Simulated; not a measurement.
Computed with an electronic-structure code, DFT PBE, scalar-relativistic, plane waves, PAW. All cells share a 420 eV cutoff and Γ-centred k meshes spaced at most about 0.3 Å⁻¹ (about 0.25 or finer for metals, 2π included). No spin polarisation.

All energies are static (0 K, no zero-point motion).

Compare these two cells of Cd4O3, each relaxed at this level.

A.

```
Cd O
1.0
     4.92566    0.00000    0.00000
     0.00000    4.92566    0.00000
     0.00000    0.00000    4.92566
Cd O
4 3
Direct
  0.72318 0.27681 0.27681
  0.27681 0.72318 0.27681
  0.27681 0.27681 0.72318
  0.72318 0.72318 0.72318
  0.00000 0.00000 0.50000
  0.50000 0.00000 0.00000
  0.00000 0.50000 0.00000
```

B.

```
Cd O
1.0
     3.29107    0.00000    0.00000
    -1.64553    2.85015    0.00000
     0.00000    0.00000   11.17253
Cd O
4 3
Direct
  0.33333 0.66667 0.37152
  0.66667 0.33333 0.62848
  0.66667 0.33333 0.89432
  0.33333 0.66667 0.10568
  0.00000 0.00000 0.23508
  0.00000 0.00000 0.76492
  0.00000 0.00000 0.50000
```

Question: Which form is favoured at zero pressure, and by what margin per atom?

Answer: A is lower, by 63 meV/atom. A has space group P-43m (No. 215), 17.1 Å³/atom and a gap of 0.42 eV on its mesh; B has space group P-3m1 (No. 164), 15.0 Å³/atom and no gap. Counting O atoms around Cd (those within 1.25 times the shortest such distance or 1.15 times the sum of covalent radii, 1.27 where that leaves under three; a slash parts the counts of unlike sites), A has Cd 3 and B has Cd 3/6. The lower one is the more open, so pressure narrows the difference. In A, around Cd lie 3 O at 2.22 Å; O has 4 Cd at 2.22 Å. In B, around Cd on its first site lie 6 O at 2.38–2.44 Å; Cd on its second site has 3 O at 2.39 Å; O on a site of symmetry 3m is surrounded by 6 Cd at 2.39–2.44 Å; 1 more site not described. Both come from invented guesses. The lowest form computed isn't among them: it has space group R-3m (No. 166), 15.0 Å³/atom and lies 5 meV/atom below the best shown.

Kohn–Sham gaps at this level usually fall short of measured ones. Cells relaxed within their symmetry can be saddle points. Some candidate types were left out of the draw beforehand, so a known form may be missing.
